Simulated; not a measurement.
# ThRh2Si2 (ThCr2Si2 type): exact exchange against the cheap answer

An exercise on one series of results from a longer session: the logs are not shown, and one member is left open.

Program: an electronic-structure code. Level of theory: DFT at several levels, plane waves, PAW. These are calculated values, not measurements.

2 further runs of the same task are left out: 2 set aside as unsound or not needed.

**The starting structure**

Symmetry: I4/mmm, No. 139, tetragonal system. The conventional cell has a = 4.080 Å, b = 4.080 Å, c = 10.064 Å, α = 90.00°, β = 90.00°, γ = 90.00°. Th (site symmetry 4/mmm) has 8 Si at 3.13 Å and 8 Rh at 3.24 Å as nearest neighbours. Rh (site symmetry -4m2) has 4 Si at 2.42 Å as nearest neighbours. Around Si (site symmetry 4mm) lie 4 Rh at 2.42 Å and 1 Si at 2.43 Å and 4 Th at 3.13 Å.

Structure file:

```
Th Rh Si
1.0
    -2.03981    2.03981    5.03204
     2.03981   -2.03981    5.03204
     2.03981    2.03981   -5.03204
Th Rh Si
1 2 2
Cartesian
  0.0000 0.0000 0.0000
  0.0000 2.0398 2.5160
  2.0398 0.0000 2.5160
  0.0000 0.0000 3.8187
  0.0000 0.0000 6.2453
```

At PBE, an earlier run found 5.05 GPa for this cell of 16.750 Å³/atom (8×8×8 mesh), metallic. The cell is compressed at this level.

All runs below keep this geometry.

Levels to run, all on a 6×6×6 mesh: PBE; r²SCANh; CAM-B3LYP; PBE0 form (fraction 0.2). Hardware: 8 threads of Arm Neoverse V1, shared host.

Set-up of the first run:

The input, input.yaml:

```yaml
crystal:
  lattice:
    - [-2.0398129189, 2.0398129189, 5.0320407378]
    - [2.0398129189, -2.0398129189, 5.0320407378]
    - [2.0398129189, 2.0398129189, -5.0320407378]
  atoms:
    - { symbol: Th, position: [0.0, 0.0, 0.0] }
    - { symbol: Rh, position: [0.75, 0.25, 0.5] }
    - { symbol: Rh, position: [0.25, 0.75, 0.5] }
    - { symbol: Si, position: [0.3794428866, 0.3794428866, 0.0] }
    - { symbol: Si, position: [0.6205571134, 0.6205571134, 0.0] }
basis:
  ecutwfc: 420
  ecutrho_ratio: 4
kpoints:
  mp_grid: { grid: [6, 6, 6] }
hamiltonian:
  xc: pbe
scf:
  occupations: { method: gaussian, width: 0.05 }
output:
  forces: true
  stress: true
  eigenvalues: true
  populations: true
  hubbard: { sites: [{ species: Th, l: f }] }
  write_density: true
  write_potential: true
  elf: true
  volumetric_format: npy
```

On the command line:

```
dft run input.yaml --threads 8 --pin off --max-ram 12288MiB --backend cpu --events-out ev --progress --plain --runs-dir out
```

Among the steps run: PBE; r²SCANh; CAM-B3LYP; PBE0 form (fraction 0.2).

One table of the session follows, with a row left open; its other results are not shown here.

| level | pressure (GPa) |
| --- | --- |
| PBE | 5.1 |
| r²SCANh | ? |
| CAM-B3LYP | 3.3 |
| PBE0 form (fraction 0.2) | 1.4 |

**Question.** Estimate the row for r²SCANh.

The run gave: pressure (GPa): 1.6. In the column «pressure (GPa)» it lies between PBE0 form (fraction 0.2) (1.4) and CAM-B3LYP (3.3).

Changes count from PBE. Times are on 8 threads of Arm Neoverse V1, shared host; the hybrid runs also made densities of states.

To keep in mind: The pressure spans 1.4 to 5.1 GPa, negative where a level wants a smaller cell on this coarse mesh, whose own error is in all of them. «metal» means no gap on the mesh; bands that overlap can still move apart without opening one. Gaps are over this coarse mesh alone, and total energies of different levels can't be compared. Spin–orbit coupling is left out, though the cell holds Th; in elements this heavy it can shift levels and gaps by tenths of an eV. The program warned that the SCF threshold is loose for the stress of this hybrid run. For a metal under a hybrid functional this mesh is coarse. Warnings in the runs' records: stress scf threshold loose, filled band counts differ across k points, stress exchange threshold loose.

Cost: 5 timed runs behind this (inputs of 5 atoms) took 1.4 to 82 s of wall time each (median 59 s), on 8 threads of Arm Neoverse V1. Among them: PBE single point, 1.4 s; PBE fixed-volume relaxation, 7.5 s; r2SCANh single point, 69 s; CAM-B3LYP single point, 82 s. Each time covers all that its run computed. The machines were shared with other jobs. The program was a development build.
